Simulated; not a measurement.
## A plane-wave run on CsLiSb

Input file of the program:

```yaml
crystal:
  lattice:
    - [5.119291, 0.0, 0.0]
    - [-2.559646, 4.433441, 0.0]
    - [0.0, 0.0, 9.420867]
  atoms:
    - { symbol: Cs, position: [0.0, 0.0, 0.0] }
    - { symbol: Cs, position: [0.0, 0.0, 0.5] }
    - { symbol: Sb, position: [0.6667, 0.3333, 0.25] }
    - { symbol: Sb, position: [0.3334, 0.6667, 0.75] }
    - { symbol: Li, position: [0.3333, 0.6667, 0.25] }
    - { symbol: Li, position: [0.6666, 0.3333, 0.75] }
  symmetry: { tolerance: 0.0003 }
kpoints:
  mp_grid: { grid: [8, 8, 4], shift: [0, 0, 0] }
  band_path:
    path:
      - [0.0, 0.0, 0.0]
      - [0.49999979, 2.8e-07, 0.0]
      - [0.33333319, 0.33333375, 0.0]
      - [0.0, 0.0, 0.0]
      - [0.0, 0.0, 0.5]
      - [0.49999979, 2.8e-07, 0.5]
      - [0.33333319, 0.33333375, 0.5]
      - [0.0, 0.0, 0.5]
      - [0.49999979, 2.8e-07, 0.5]
      - [0.49999979, 2.8e-07, 0.0]
      - [0.33333319, 0.33333375, 0.5]
    npoints: 6
magnetization:
  noncollinear: true
  spin_orbit: true
scf:
  occupations: { method: fermi_dirac }
  lower_state_search: "off"
  max_iter: 200
hamiltonian:
  pseudopotentials: { kind: paw_fr }
  xc: r2scan
basis:
  ecutwfc: 500
  fft_grid_basis: typed
output:
  forces: true
  stress: true
  eigenvalues: true
  bader: true
  populations: true
  elf: true
  write_potential: true
  volumetric_format: npy
  dos:
    e_range: [-12, 8]
    de: 0.05
    projected: { site_lists: { Cs: [Cs], Li: [Li], Sb: [Sb] } }
    method: { smearing: { sigma: 0.1, scheme: gaussian } }
checkpoint:
  read: saved_state
```

The run starts from an earlier solution of this cell. The state carries no moments; the state need not be the lowest.

Output (shortened):

```
Warning: the atoms were moved onto the symmetric positions of the space group found under crystal.symmetry.tolerance 3.0e-4 (fractional; no operation is sought that the atoms, as they stand in a round, miss by more than twice it, and no atom is moved by as much as it), and the run uses the moved positions.
Pseudopotentials: kind: paw_fr
Pseudopotential: Cs, paw_fr, valence charge 9, recommended cutoff 500 eV (meta_gga), Cs.paw#standard-fr
Pseudopotential: Sb, paw_fr, valence charge 15, recommended cutoff 500 eV (meta_gga), Sb.paw#standard-fr
Pseudopotential: Li, paw_fr, valence charge 3, recommended cutoff 500 eV (meta_gga), Li.paw#standard-fr
Functional definition: r2SCAN
  exchange = r2scan_x(k0 = k0, k1 = k1, a1 = a1)
  correlation = r2scan_c
Crystal: 6 atoms, lattice volume = 213.817 Å³
Basis set: ecut = 500 eV, 5459 PW (Γ), exchange–correlation on 160×160×288 points (64 copies of the dense FFT grid, shifted against one another)
Bands: 66, of which v1, the nominal top of the filled ones, is band 54 counted from 1 (53 counted from 0)
Symmetry: 24 space group operations + 24 with time reversal
Magnetic group: BNS 194.264 (UNI 1494), of the structure as read, at distance tolerance 1.8e-3 Å
k-points: 30 of 256
Initial density: read from a saved state, or passed on in memory by an earlier SCF of this step, an earlier step, the calling program or the single point that the run made first
Functional: x = r2scan, c = r2scan; τ floored in thin density (d = 2e-4 eV/Å³)
Magnetization: |M| = 0.0000 μB,  M = (+0.0000, +0.0000, +0.0000) μB
Absolute magnetization: 0.0000 μB (∫|m|)
  site 0: m = (+0.0000, +0.0000, +0.0000) μB, |m| = 0.0000 μB  (R = 1.56 Å)
  site 1: m = (+0.0000, +0.0000, +0.0000) μB, |m| = 0.0000 μB  (R = 1.56 Å)
  site 2: m = (+0.0000, +0.0000, +0.0000) μB, |m| = 0.0000 μB  (R = 1.22 Å)
  site 3: m = (+0.0000, +0.0000, +0.0000) μB, |m| = 0.0000 μB  (R = 1.22 Å)
  site 4: m = (+0.0000, +0.0000, +0.0000) μB, |m| = 0.0000 μB  (R = 1.22 Å)
  site 5: m = (+0.0000, +0.0000, +0.0000) μB, |m| = 0.0000 μB  (R = 1.22 Å)
Free energy (F): -24735.2400 eV
Harris-Foulkes:  -24735.2400 eV  (|F-HF|=1.15e-8)
Internal energy: -24734.9912 eV  (E = F + TS)
E sigma→0 (E₀):  -24735.1156 eV
Entropy (-TS):   -0.2488 eV (-41.470 meV/atom)
Fermi energy:    4.6711 eV
--- Stress (GPa, compression-positive) ---
        1.0128       0.0000       0.0000
        0.0000       1.0128       0.0000
        0.0000       0.0000       2.6748
  P = ⅓ Tr σ = 1.5668 GPa (15.668 kbar)
--- Löwdin populations: 6 sites ---
  site symbol       q [e]
     0     Cs      8.3203
     1     Cs      8.3203
     2     Sb     16.0533
     3     Sb     16.0533
     4     Li      2.4674
     5     Li      2.4674
  spilling = 0.0059 (of n_electrons = 54.0000)
--- Bader charges: 6 sites ---
  site symbol  charge [e]  shift [e]  m_x [muB]  m_y [muB]  m_z [muB]
     0     Cs      0.6288     0.0000     0.0000     0.0000     0.0000
     1     Cs      0.6288     0.0000     0.0000     0.0000     0.0000
     2     Sb     -1.4963     0.0003     0.0000     0.0000     0.0000
     3     Sb     -1.4963     0.0003     0.0000     0.0000     0.0000
     4     Li      0.8675     0.0003     0.0000     0.0000     0.0000
     5     Li      0.8676     0.0003     0.0000     0.0000     0.0000
```

Origin: a known structure type with other elements, at an estimated volume, so it need not be a known compound.

Timing: the run behind this (6 atoms in its input) took 2.2 min of wall time on 2 threads (processor not recorded). The program was a development build.
